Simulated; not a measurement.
**Relativity in MnSe**

```xyz
2
Lattice="0.0000 2.6897 2.6897 2.6897 0.0000 2.6897 2.6897 2.6897 0.0000" Properties=species:S:1:pos:R:3 pbc="T T T"
Mn    0.0000    0.0000    0.0000
Se    2.6897    2.6897    2.6897
```

Atom numbers follow the list: Mn1, Se2.

The cell was built from the rocksalt type and relaxed in the same program, and has space group Fm-3m; it needn't be a known or the stable phase.

Other magnetic orders may lie lower; this is the state that the run reached.

One fixed cell is solved with PBE by full-potential LAPW under different relativistic treatments. Pressure is positive in compression.

Numerical set-up: a Γ-centred 15×15×15 k mesh, Fermi–Dirac smearing of 0.05 eV, basis error target 0.25 meV/atom, spin-polarised from start moments Mn1 4 μB.

```tsv
setting	P (GPa)
scalar-relativistic	0.02
non-relativistic	?
with spin–orbit coupling	0.03
scalar-relativistic, inner shells corrected to Dirac	0.03
```

(1) Fill in "P (GPa)" for the row "non-relativistic".

## Answers

(1) 0.60.

Cost: 4 timed runs behind this (inputs of 2 atoms) needed 47 s to 17 min of wall time each, on one thread (processor not recorded). The program was a development build.
